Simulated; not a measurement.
**Competing defect configurations in rocksalt PbS, charge 0**

Calculated with an electronic-structure code (density functional theory, PAW, plane waves); no spin–orbit coupling unless a column names it. Supercell S32Pb32N, charge 0, a = 11.800 Å, b = 11.800 Å, c = 11.800 Å, α = 90.00°, β = 90.00°, γ = 90.00°, the single k point (¼, ¼, ¼) without its symmetry partners. All starts hold the same atoms, so total energies compare directly. Each was relaxed with PBEsol in a fixed cell; other functionals are single points on PBEsol atoms.

Starts (places in fractions of the cell):
- start 1: N started at a second open point at (0.375, 0.375, 0.500)
- start 2: N started in the widest void at (0.375, 0.375, 0.375)
- start 3: N started midway between two neighbours at (0.375, 0.500, 0.500)
- start 4: an added N started as a split pair with a Pb atom at (0.500, 0.500, 0.500)
- start 5: N started on a Pb site and Pb started in the widest void, 2.55 Å apart on the ideal sites at (0.500, 0.500, 0.500; 0.375, 0.375, 0.375)
- start 6: N started on a S site and S started in the widest void, 2.55 Å apart on the ideal sites at (0.250, 0.500, 0.500; 0.125, 0.375, 0.375)
- start 7: an added N started as a split pair with a S atom at (0.250, 0.500, 0.500)

Which start is likely to end lowest, and by about how much?

All starts ended in one structure, by their energies and neighbours.

| start | PBEsol energy above the lowest (eV) | HSE06 energy above the lowest (eV) | moment (μB; PBEsol, HSE06) | nearest atoms at the end (Å) |
| --- | --- | --- | --- | --- |
| start 1 | 0.04 | 0.03 | 1.0; 1.0 | S 1.65, Pb 2.40, Pb 2.41, Pb 2.48 |
| start 2 | 0.00 | 0.00 | 1.0; 1.0 | S 1.65, Pb 2.41, Pb 2.41, Pb 2.48 |
| start 3 | 0.00 | 0.00 | 1.0; 1.0 | S 1.65, Pb 2.39, Pb 2.42, Pb 2.48 |
| start 4 | 0.04 | 0.03 | 1.0; 1.0 | S 1.65, Pb 2.40, Pb 2.40, Pb 2.49 |
| start 5 | 0.04 | 0.03 | 1.0; 1.0 | S 1.65, Pb 2.40, Pb 2.40, Pb 2.48 |
| start 6 | 0.00 | 0.00 | 1.0; 1.0 | S 1.65, Pb 2.40, Pb 2.41, Pb 2.48 |
| start 7 | 0.00 | 0.00 | 1.0; 1.0 | S 1.65, Pb 2.40, Pb 2.41, Pb 2.48 |

In start 1, start 2, start 4, start 5, start 6 an atom moved over 1.2 Å, so the end is another structure than the start's name says.

Nearest atoms count from the first placed atom, else from the first vacant site. Each end is a point of small forces, not tested as a minimum, and a lower structure may exist that no start reached.

Wall times with 65 atoms in the input: PBEsol relaxation (7 runs), 11 to 26 s each; HSE06 single point (7 runs), 66 to 70 s each. They ran on one NVIDIA GB200 GPU, with 8 threads of Arm Neoverse V2. Launch command: `dft run in.yaml --threads 8 --pin off --max-ram 118750MiB --runs-dir r --events-out ev --progress --plain --backend cuda --devices 0, --max-vram 170GiB`. The times give a sense of scale, and aren't a controlled comparison. The hosts were shared, and the program was a development build.
